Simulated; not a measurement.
**(10,0) C nanotube: bands by functional and under strain**

Aim: is the (10,0) C nanotube a metal or a semiconductor?

Calculated with an electronic-structure code; DFT PBE, plane waves, PAW; relaxation of a wire's period, in the first sound run; inputs show where later runs differ.

## 1. The structure

The cell holds 40 atoms: 40 C. Cell: a = 14.629 Å, b = 14.629 Å, c = 4.260 Å, α = 90.0°, β = 90.0°, γ = 90.0°. Vacuum lies along a and b. The structure's axis is c.

## 2. The relaxed wire

Band widths follow the bond lengths, so the wire is relaxed first. The atoms and the third cell vector are free; the box across stays fixed as vacuum. A Fermi-Dirac smearing is set since the result may be a metal. The pressure printed is a third of the stress's trace over the whole box, vacuum included; only the stress along the axis is relaxed.

input.yaml

```yaml
crystal:
  lattice:
    - [14.629, 0.0, 0.0]
    - [0.0, 14.629, 0.0]
    - [0.0, 0.0, 4.26]
  atoms:
    - { symbol: C, position: [0.232415066, 0.499995568, 0.0] }
    - { symbol: C, position: [0.283518394, 0.65727544, 0.0] }
    - { symbol: C, position: [0.283518394, 0.342715695, 0.0] }
    - { symbol: C, position: [0.417308645, 0.754479747, 0.0] }
    - { symbol: C, position: [0.417308645, 0.245511388, 0.0] }
    - { symbol: C, position: [0.58268249, 0.754479747, 0.0] }
    - { symbol: C, position: [0.58268249, 0.245511388, 0.0] }
    - { symbol: C, position: [0.716472741, 0.65727544, 0.0] }
    - { symbol: C, position: [0.716472741, 0.342715695, 0.0] }
    - { symbol: C, position: [0.767576069, 0.499995568, 0.0] }
    - { symbol: C, position: [0.232415066, 0.499995568, 0.333333333] }
    - { symbol: C, position: [0.283518394, 0.65727544, 0.333333333] }
    - { symbol: C, position: [0.283518394, 0.342715695, 0.333333333] }
    - { symbol: C, position: [0.417308645, 0.754479747, 0.333333333] }
    - { symbol: C, position: [0.417308645, 0.245511388, 0.333333333] }
    - { symbol: C, position: [0.58268249, 0.754479747, 0.333333333] }
    - { symbol: C, position: [0.58268249, 0.245511388, 0.333333333] }
    - { symbol: C, position: [0.716472741, 0.65727544, 0.333333333] }
    - { symbol: C, position: [0.716472741, 0.342715695, 0.333333333] }
    - { symbol: C, position: [0.767576069, 0.499995568, 0.333333333] }
    - { symbol: C, position: [0.245511388, 0.58268249, 0.5] }
    - { symbol: C, position: [0.245511388, 0.417308645, 0.5] }
    - { symbol: C, position: [0.342715695, 0.716472741, 0.5] }
    - { symbol: C, position: [0.342715695, 0.283518394, 0.5] }
    - { symbol: C, position: [0.499995568, 0.767576069, 0.5] }
    - { symbol: C, position: [0.499995568, 0.232415066, 0.5] }
    - { symbol: C, position: [0.65727544, 0.716472741, 0.5] }
    - { symbol: C, position: [0.65727544, 0.283518394, 0.5] }
    - { symbol: C, position: [0.754479747, 0.58268249, 0.5] }
    - { symbol: C, position: [0.754479747, 0.417308645, 0.5] }
    - { symbol: C, position: [0.245511388, 0.58268249, 0.833333333] }
    - { symbol: C, position: [0.245511388, 0.417308645, 0.833333333] }
    - { symbol: C, position: [0.342715695, 0.716472741, 0.833333333] }
    - { symbol: C, position: [0.342715695, 0.283518394, 0.833333333] }
    - { symbol: C, position: [0.499995568, 0.767576069, 0.833333333] }
    - { symbol: C, position: [0.499995568, 0.232415066, 0.833333333] }
    - { symbol: C, position: [0.65727544, 0.716472741, 0.833333333] }
    - { symbol: C, position: [0.65727544, 0.283518394, 0.833333333] }
    - { symbol: C, position: [0.754479747, 0.58268249, 0.833333333] }
    - { symbol: C, position: [0.754479747, 0.417308645, 0.833333333] }
kpoints:
  mp_grid: { grid: [1, 1, 19] }
scf:
  occupations: { method: fermi_dirac, width: 0.05 }
hamiltonian:
  xc: pbe
relax:
  cell: { fix: [a, b, alpha, beta, gamma] }
  max_steps: 60
```

Launch:

```
dft run input.yaml --threads 4 --pin off --max-ram 16384MiB --backend cpu --events-out ev --progress --plain --runs-dir out
```

Numbers of over 12 decimals in the logs are rounded to 6 here.

The program printed:

```text
Engine: dft, aarch64-unknown-linux-gnu
Pseudopotentials: kind: paw
Pseudopotential: C, paw, valence charge 4, recommended cutoff 420 eV (normal), C.paw
Functional definition: PBE
  parameter kappa = 0.804
  parameter beta = 0.066725
  exchange = pbe_x(kappa = kappa, mu = beta*pi^2/3)
  correlation = pbe_c(beta = beta)
Crystal: 40 atoms, lattice volume = 911.673 Å³
Basis set: ecut = 420 eV, 17859 PW (Γ), exchange–correlation on 200×200×60 points (8 copies of the dense FFT grid, shifted against one another)
Bands: 120, of which v1, the nominal top of the filled ones, is band 80 counted from 1 (79 counted from 0)
Symmetry: 16 space group operations
Space group: P42/mmc (ITA 131), of the structure as read, at distance tolerance 9.7e-5 Å
k-points: 10 of 19
Non-local potential: C, projectors of the file, l = 0: 2, l = 1: 2, l = 2: 1
PAW form: soft (Blöchl's): semilocal exchange-correlation on the pseudo side does not see the compensation charge
PAW one-centre angular grid: C, 110 points (default); XC on 64 Gauss nodes
Initial density: superposition of atomic densities (neutral atoms: chi_scale 0, normalization atom), corrected by the library's trained network
Initial wavefunctions: pseudopotential atomic-orbital guess
Functional: x = pbe(κ = 0.804, μ = 0.219515), c = pbe(β = 0.066725)
SCF iter   1: F=—  HF=-10032.445978 eV  |F-HF|=—  |Δ(HF+E_count)|=         —  Δρ=2.64e-3  dr2=6.81e-2  ethr=1.77e-3  ⟨swp⟩=12.8  Hψ=8253  notcnv=0  defer=175
preconditioner: auto → Resta (q_TF=auto, 2.041 Å⁻¹)  ε∞=2.2  [insulator: Δε(μ)=0.907 eV  Ē_g=14.351 eV  σ=0.050 eV  W_gap=1.00  n_scr=142 (ndim 8)  ℏωp=15.6 eV  f_vac=0.583  D(μ)=0.00/eV (n_scr^D=0)  ε∞_Penn≈2.2  vacuum switching on, ρ_ref=1.5e-2 e/Å³]
SCF iter   2: F=—  HF=-10032.462215 eV  |F-HF|=—  |Δ(HF+E_count)|=   1.62e-2  Δρ=1.35e-3  dr2=1.08e-2  ethr=4.26e-5  ⟨swp⟩=2.1  Hψ=1868  notcnv=0  defer=272
SCF iter   3: F=—  HF=-10032.469375 eV  |F-HF|=—  |Δ(HF+E_count)|=   7.16e-3  Δρ=3.87e-4  dr2=1.04e-3  ethr=6.73e-6  ⟨swp⟩=2.4  Hψ=1345  notcnv=0  defer=272
SCF iter   4: F=—  HF=-10032.473014 eV  |F-HF|=—  |Δ(HF+E_count)|=   3.64e-3  Δρ=6.64e-5  dr2=2.81e-5  ethr=6.51e-7  ⟨swp⟩=2.7  Hψ=1741  notcnv=0  defer=272
SCF iter   5: F=—  HF=-10032.471975 eV  |F-HF|=—  |Δ(HF+E_count)|=   1.04e-3  Δρ=2.53e-5  dr2=1.02e-5  ethr=1.76e-8  ⟨swp⟩=2.0  Hψ=1789  notcnv=0  defer=279
SCF iter   6: F=—  HF=-10032.471972 eV  |F-HF|=—  |Δ(HF+E_count)|=   2.66e-6  Δρ=8.43e-6  dr2=5.71e-7  ethr=6.37e-9  ⟨swp⟩=2.0  Hψ=1488  notcnv=0  defer=279
SCF iter   7: F=-10032.471972 eV  HF=-10032.471972 eV  |F-HF|=1.26e-7  |Δ(HF+E_count)|=   2.94e-7  Δρ=2.28e-6  dr2=3.24e-8  ethr=6.25e-11  ⟨swp⟩=5.0  Hψ=4058  notcnv=0
SCF 1 converged in 7 iterations: F = -10032.471972 eV  dr2 = 3.24e-8
  greatest PAW one-centre occupation: 0.675 electrons in one spin orbital (limit 2), on the C atom at site 35 (counted from 0), in its partial waves of l = 0
relax step   1: F+E_penalty+E_count = -10032.47197201 eV  Δ(F+E_penalty+E_count) = +0.000e0 eV  max|allowed force component| = 2.160e-1 eV/Å  Δτ_max = 0.0000 Å  P = +2.199 GPa  Ω = 911.673 Å³  fix = [a, b, alpha, beta, gamma]  reactions: a +2.384, b +2.384 GPa  (7 SCF iters, dr2 threshold 1.00e-7 eV, accepted)
Crystal: 40 atoms, lattice volume = 913.088 Å³
Basis set: ecut = 420 eV, 17891 PW (Γ), exchange–correlation on 200×200×60 points (8 copies of the dense FFT grid, shifted against one another)
Initial density: handed on by an earlier stage of this run
Initial wavefunctions: those handed on with the density
iter 1 solved again at ethr=2.63e-4 eV; its pass at ethr=3.10e-3 eV (dr2=4.21e-1 eV) is discarded
SCF iter   1: F=—  HF=-10032.739195 eV  |F-HF|=—  |Δ(HF+E_count)|=         —  Δρ=7.23e-3  dr2=4.14e-1  ethr=2.63e-4  ⟨swp⟩=6.5  Hψ=5370  notcnv=0  defer=5
preconditioner: auto → Resta (q_TF=auto, 2.041 Å⁻¹)  ε∞=2.2  [insulator: Δε(μ)=0.817 eV  Ē_g=14.155 eV  σ=0.050 eV  W_gap=1.00  n_scr=142 (ndim 8)  ℏωp=15.5 eV  f_vac=0.581  D(μ)=0.00/eV (n_scr^D=0)  ε∞_Penn≈2.2  vacuum switching on, ρ_ref=1.5e-2 e/Å³]
SCF iter   2: F=—  HF=-10032.624109 eV  |F-HF|=—  |Δ(HF+E_count)|=   1.15e-1  Δρ=2.73e-3  dr2=2.99e-2  ethr=2.59e-4  ⟨swp⟩=4.3  Hψ=2323  notcnv=0  defer=18
SCF iter   3: F=—  HF=-10032.617957 eV  |F-HF|=—  |Δ(HF+E_count)|=   6.15e-3  Δρ=9.14e-4  dr2=4.26e-3  ethr=1.87e-5  ⟨swp⟩=2.5  Hψ=1705  notcnv=0  defer=19
SCF iter   4: F=—  HF=-10032.617096 eV  |F-HF|=—  |Δ(HF+E_count)|=   8.61e-4  Δρ=5.93e-5  dr2=2.75e-5  ethr=2.66e-6  ⟨swp⟩=2.2  Hψ=1619  notcnv=0  defer=20
SCF iter   5: F=—  HF=-10032.616434 eV  |F-HF|=—  |Δ(HF+E_count)|=   6.62e-4  Δρ=1.00e-5  dr2=9.09e-7  ethr=2.50e-9  ⟨swp⟩=5.0  Hψ=4261  notcnv=0
SCF iter   6: F=-10032.616434 eV  HF=-10032.616434 eV  |F-HF|=2.06e-7  |Δ(HF+E_count)|=   3.06e-8  Δρ=4.56e-6  dr2=2.53e-7  ethr=5.68e-10  ⟨swp⟩=2.0  Hψ=3784  notcnv=0
SCF 2 converged in 6 iterations: F = -10032.616434 eV  dr2 = 2.53e-7
  greatest PAW one-centre occupation: 0.672 electrons in one spin orbital (limit 2), on the C atom at site 37 (counted from 0), in its partial waves of l = 0
relax step   2: F+E_penalty+E_count = -10032.61643420 eV  Δ(F+E_penalty+E_count) = -1.445e-1 eV  max|allowed force component| = 1.448e-1 eV/Å  Δτ_max = 0.0302 Å  P = +0.700 GPa  Ω = 913.088 Å³  energy of the carried Pulay correction = -1.844e-3 eV  fix = [a, b, alpha, beta, gamma]  reactions: a +0.722, b +0.722 GPa  (6 SCF iters, dr2 threshold 4.00e-6 eV, accepted)
Crystal: 40 atoms, lattice volume = 914.286 Å³
iter 1 solved again at ethr=3.97e-5 eV; its pass at ethr=3.10e-3 eV (dr2=6.36e-2 eV) is discarded
SCF iter   1: F=—  HF=-10032.654163 eV  |F-HF|=—  |Δ(HF+E_count)|=         —  Δρ=2.90e-3  dr2=6.76e-2  ethr=3.97e-5  ⟨swp⟩=3.9  Hψ=4503  notcnv=0  defer=1
preconditioner: auto → Resta (q_TF=auto, 2.040 Å⁻¹)  ε∞=2.2  [insulator: Δε(μ)=0.773 eV  Ē_g=14.151 eV  σ=0.050 eV  W_gap=1.00  n_scr=142 (ndim 8)  ℏωp=15.5 eV  f_vac=0.579  D(μ)=0.00/eV (n_scr^D=0)  ε∞_Penn≈2.2  vacuum switching on, ρ_ref=1.5e-2 e/Å³]
SCF iter   2: F=—  HF=-10032.634979 eV  |F-HF|=—  |Δ(HF+E_count)|=   1.92e-2  Δρ=1.10e-3  dr2=5.05e-3  ethr=3.97e-5  ⟨swp⟩=2.4  Hψ=2000  notcnv=0  defer=5
SCF iter   3: F=—  HF=-10032.633868 eV  |F-HF|=—  |Δ(HF+E_count)|=   1.11e-3  Δρ=3.56e-4  dr2=6.60e-4  ethr=3.16e-6  ⟨swp⟩=3.0  Hψ=1886  notcnv=0  defer=4
SCF iter   4: F=—  HF=-10032.633190 eV  |F-HF|=—  |Δ(HF+E_count)|=   6.78e-4  Δρ=2.29e-5  dr2=5.01e-6  ethr=4.12e-7  ⟨swp⟩=2.1  Hψ=1609  notcnv=0  defer=4
[...]
SCF iter   3: F=—  HF=-10032.636729 eV  |F-HF|=—  |Δ(HF+E_count)|=   1.27e-5  Δρ=1.48e-6  dr2=1.34e-8  ethr=3.18e-11  ⟨swp⟩=3.0  Hψ=2130  notcnv=0  defer=15
SCF iter   4: F=—  HF=-10032.636730 eV  |F-HF|=—  |Δ(HF+E_count)|=   1.33e-6  Δρ=2.53e-7  dr2=4.06e-10  ethr=8.34e-12  ⟨swp⟩=2.2  Hψ=1557  notcnv=0  defer=15
SCF iter   5: F=-10032.636730 eV  HF=-10032.636730 eV  |F-HF|=3.38e-9  |Δ(HF+E_count)|=   2.95e-9  Δρ=8.97e-8  dr2=3.43e-11  ethr=1.00e-12  ⟨swp⟩=4.0  Hψ=3592  notcnv=0
SCF 5 converged in 5 iterations: F = -10032.636730 eV  dr2 = 3.43e-11
  greatest PAW one-centre occupation: 0.671 electrons in one spin orbital (limit 2), on the C atom at site 36 (counted from 0), in its partial waves of l = 0
relax step   5: F+E_penalty+E_count = -10032.63673029 eV  Δ(F+E_penalty+E_count) = -3.088e-3 eV  max|allowed force component| = 1.006e-3 eV/Å  Δτ_max = 0.0000 Å  P = -0.002 GPa  Ω = 914.323 Å³  fix = [a, b, alpha, beta, gamma]  reactions: a -0.001, b -0.001 GPa  stress off target by 5.41e-3 GPa on what of the cell is left free  SCF on the basis re-selected at this cell (its energy is not comparable with the rows above)  (5 SCF iters)
basis re-selected at this cell: Δ(F+E_penalty+E_count) = -3.088e-3 eV, ΔP = +0.007 GPa vs the last step (what re-selecting the basis moved, of the pressure what is left beyond the Pulay correction that the steps carried, after the strain that the cell walked since its last selection, with what the two solves' SCF thresholds leave and, on support functions, any second-order correction that the steps lacked; it is no m [...]
SCF converged after 5 iterations
Free energy (F): -10032.636730 eV
Harris-Foulkes:  -10032.636730 eV  (|F-HF|=3.38e-9)
Internal energy: -10032.636639 eV  (E = F + TS)
E sigma→0 (E₀):  -10032.636684 eV
Entropy (-TS):   -0.000092 eV (-0.002 meV/atom)
Fermi energy:    0.097148 eV
--- Per-component energies (eV) ---
  E_band       = -1453.598298
  E_kinetic    = 3628.916886
  E_local      = -31919.998852  (includes V_loc(G=0)·N_el)
  E_nonlocal   = 1090.455413
  E_hartree    = 14195.220370
  E_xc         = -1916.450923
  E_vxc        = -2372.342918  (∫ρ·V_xc dr)
  E_paw        = -3972.894894  (= ΣΔE_a)
  E_vpaw       = -271.070199  (= ΣTr[D̂ρ^β])
  E_aug_tail   = 0.000299  (compensation charges beyond the density's cutoff)
  E_ewald      = 8862.115061
  E_smearing   = -0.000092  (= −TS)
  E_closure    = 0.000000  (closes the sum)
  Σ components = -10032.636730   (vs F -10032.636730, Δ=0.00e0)
--- Forces (eV/Å), atoms counted from 1 ---
  atom   1  C     -0.00004919     0.00000000    -0.00093410
  atom   2  C     -0.00007307     0.00001119    -0.00100558
  atom   3  C     -0.00007307    -0.00001119    -0.00100558
  atom   4  C      0.00013375     0.00010076    -0.00096873
  atom   5  C      0.00013375    -0.00010076    -0.00096873
  atom   6  C     -0.00013375     0.00010076    -0.00096873
  atom   7  C     -0.00013375    -0.00010076    -0.00096873
  atom   8  C      0.00007307     0.00001119    -0.00100558
  atom   9  C      0.00007307    -0.00001119    -0.00100558
  atom  10  C      0.00004919     0.00000000    -0.00093410
  atom  11  C     -0.00004919     0.00000000     0.00093410
  atom  12  C     -0.00007307     0.00001119     0.00100558
  atom  13  C     -0.00007307    -0.00001119     0.00100558
  atom  14  C      0.00013375     0.00010076     0.00096873
  atom  15  C      0.00013375    -0.00010076     0.00096873
  atom  16  C     -0.00013375     0.00010076     0.00096873
  atom  17  C     -0.00013375    -0.00010076     0.00096873
  atom  18  C      0.00007307     0.00001119     0.00100558
  atom  19  C      0.00007307    -0.00001119     0.00100558
  atom  20  C      0.00004919     0.00000000     0.00093410
  atom  21  C     -0.00010076    -0.00013375    -0.00096873
  atom  22  C     -0.00010076     0.00013375    -0.00096873
  atom  23  C     -0.00001119     0.00007307    -0.00100558
  atom  24  C     -0.00001119    -0.00007307    -0.00100558
  atom  25  C      0.00000000     0.00004919    -0.00093410
  atom  26  C      0.00000000    -0.00004919    -0.00093410
  atom  27  C      0.00001119     0.00007307    -0.00100558
  atom  28  C      0.00001119    -0.00007307    -0.00100558
  atom  29  C      0.00010076    -0.00013375    -0.00096873
  atom  30  C      0.00010076     0.00013375    -0.00096873
  atom  31  C     -0.00010076    -0.00013375     0.00096873
  atom  32  C     -0.00010076     0.00013375     0.00096873
  atom  33  C     -0.00001119     0.00007307     0.00100558
  atom  34  C     -0.00001119    -0.00007307     0.00100558
  atom  35  C      0.00000000     0.00004919     0.00093410
  atom  36  C      0.00000000    -0.00004919     0.00093410
  atom  37  C      0.00001119     0.00007307     0.00100558
  atom  38  C      0.00001119    -0.00007307     0.00100558
  atom  39  C      0.00010076    -0.00013375     0.00096873
  atom  40  C      0.00010076     0.00013375     0.00096873
  max |Σ_I F_I| component: 5.42e-19 eV/Å
--- Stress (GPa, compression-positive) ---
       -0.000638       0.000000       0.000000
        0.000000      -0.000638       0.000000
        0.000000       0.000000      -0.005410
  P = ⅓ Tr σ = -0.0022 GPa (-0.022 kbar)
--- Relaxed structure (4 steps of the walk, 4 accepted, 1 SCFs on fresh bases) ---
  F+E_penalty+E_count = -10032.63673029 eV   max|allowed force component| = 1.006e-3 eV/Å   (the final SCF, on the basis selected at the relaxed cell)
  cell:  # Å, volume = 914.3233 Å³
    - [14.629, 0.0, 0.0]
    - [0.0, 14.629, 0.0]
    - [0.0, 0.0, 4.272386]
  atoms:
    - { symbol: C, position: [0.229516, 0.5, 0.000245747] }
    - { symbol: C, position: [0.281175, 0.658986, 0.000247177] }
    - { symbol: C, position: [0.281175, 0.341014, 0.000247177] }
    - { symbol: C, position: [0.416416, 0.757245, 0.000248918] }
    - { symbol: C, position: [0.416416, 0.242755, 0.000248918] }
    - { symbol: C, position: [0.583584, 0.757245, 0.000248918] }
    - { symbol: C, position: [0.583584, 0.242755, 0.000248918] }
    - { symbol: C, position: [0.718825, 0.658986, 0.000247177] }
    - { symbol: C, position: [0.718825, 0.341014, 0.000247177] }
    - { symbol: C, position: [0.770484, 0.5, 0.000245747] }
    - { symbol: C, position: [0.229516, 0.5, 0.333088] }
    - { symbol: C, position: [0.281175, 0.658986, 0.333086] }
    - { symbol: C, position: [0.281175, 0.341014, 0.333086] }
    - { symbol: C, position: [0.416416, 0.757245, 0.333084] }
    - { symbol: C, position: [0.416416, 0.242755, 0.333084] }
    - { symbol: C, position: [0.583584, 0.757245, 0.333084] }
    - { symbol: C, position: [0.583584, 0.242755, 0.333084] }
    - { symbol: C, position: [0.718825, 0.658986, 0.333086] }
    - { symbol: C, position: [0.718825, 0.341014, 0.333086] }
    - { symbol: C, position: [0.770484, 0.5, 0.333088] }
    - { symbol: C, position: [0.242755, 0.583584, 0.500249] }
    - { symbol: C, position: [0.242755, 0.416416, 0.500249] }
    - { symbol: C, position: [0.341014, 0.718825, 0.500247] }
    - { symbol: C, position: [0.341014, 0.281175, 0.500247] }
    - { symbol: C, position: [0.5, 0.770484, 0.500246] }
    - { symbol: C, position: [0.5, 0.229516, 0.500246] }
    - { symbol: C, position: [0.658986, 0.718825, 0.500247] }
    - { symbol: C, position: [0.658986, 0.281175, 0.500247] }
    - { symbol: C, position: [0.757245, 0.583584, 0.500249] }
    - { symbol: C, position: [0.757245, 0.416416, 0.500249] }
    - { symbol: C, position: [0.242755, 0.583584, 0.833084] }
    - { symbol: C, position: [0.242755, 0.416416, 0.833084] }
    - { symbol: C, position: [0.341014, 0.718825, 0.833086] }
    - { symbol: C, position: [0.341014, 0.281175, 0.833086] }
    - { symbol: C, position: [0.5, 0.770484, 0.833088] }
    - { symbol: C, position: [0.5, 0.229516, 0.833088] }
    - { symbol: C, position: [0.658986, 0.718825, 0.833086] }
    - { symbol: C, position: [0.658986, 0.281175, 0.833086] }
    - { symbol: C, position: [0.757245, 0.583584, 0.833084] }
    - { symbol: C, position: [0.757245, 0.416416, 0.833084] }
```

Run time: 1.9 min. Hardware: 4 threads of Arm Neoverse V1, shared host; peak memory 3 GiB; 7.4 min of CPU time.

The steps of the relaxation:

```
step  energy less that of the first step (eV)  largest force component (eV/Å)  pressure (GPa)  volume (Å³)
   1                                   0.0000                          0.2160            2.20       911.67
   2                                  -0.1445                          0.1448            0.70       913.09
   3                                  -0.1612                          0.0514            0.01       914.29
   4                                  -0.1617                          0.0007           -0.01       914.32
  5*                                  -0.1648                          0.0010            0.00       914.32
```

Relaxation steps marked * repeat the geometry before them on a plane-wave basis chosen anew for their cell, so energy and pressure can jump there.

The run keeps the 16 symmetry operations that it works with, so distortions that break them were not tested.

```
cell as run  before  after  change
      c (Å)   4.260  4.272  +0.3 %
```

The atoms that moved most (Å, along periodic axes as changes of fractional coordinates times the final cell, across vacuum about the mean position):

```
atom      dx      dy      dz  length
 C10   0.042   0.000   0.001   0.042
 C25   0.000   0.042   0.001   0.042
 C35   0.000   0.042  -0.001   0.042
 C20   0.042   0.000  -0.001   0.042
 C36   0.000  -0.042  -0.001   0.042
  C1  -0.042   0.000   0.001   0.042
 C26   0.000  -0.042   0.001   0.042
 C11  -0.042   0.000  -0.001   0.042
```

Numbers from this step:

```
cell length along the wire : 4.272 Å
```

The cell's length comes to 4.272 Å with spin left out.

(Part 1 of 4 ends here.)

[Logs are printed without paths, hosts, clocks, repeated set-up lines and the standing remarks that a program may print on its own settings, such as how far it seeks lower states.]

[Hosts, paths, dates, database ids (printed as entryN), source tags and the programs' standing remarks are cut or masked in the printed files.]
